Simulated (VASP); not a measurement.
GaSb, 4 atoms in the cell. Symmetry: Imm2, No. 44, orthorhombic system. Conventional cell: a = 4.258 Å, b = 4.329 Å, c = 6.122 Å, α = 90.00°, β = 90.00°, γ = 90.00°. Around Ga (site symmetry mm2) lie 4 Sb at 2.63 to 2.64 Å. Sb (site symmetry mm2) has 4 Ga at 2.63 to 2.64 Å as nearest neighbours. The cell was built by a generator and isn't the measured one.

- Program: VASP 6.6.1
- Task: electrostatic potential
- Functional: LDA
- Potentials or basis: VASP PAW LDA potentials, release 64 (Ga_d, Sb)
- Cutoff: 520 eV
- k mesh: 7 × 5 × 7
- Occupations: gaussian, width 0.02 eV
- Spin: no spin polarisation
- Further INCAR settings: ALGO = Normal; EDIFF = 1e-06

Potentials or basis: VASP PAW LDA potentials, release 64 (Ga_d, Sb).

Launch:

```bash
$ cat potpaw_LDA.64/Ga_d/POTCAR potpaw_LDA.64/Sb/POTCAR > POTCAR
$ mpirun -np 1 vasp_std > vasp.out
```

Hardware: 1 thread of Intel(R) Xeon(R) 6975P-C (Granite Rapids) (shared host).

Q: How long does it take, and how much memory?

A: Wall time 28 s on 1 thread of Intel(R) Xeon(R) 6975P-C (Granite Rapids) (shared host), peak memory 0.25 GiB. Counts: scf iterations 12, k points 48.
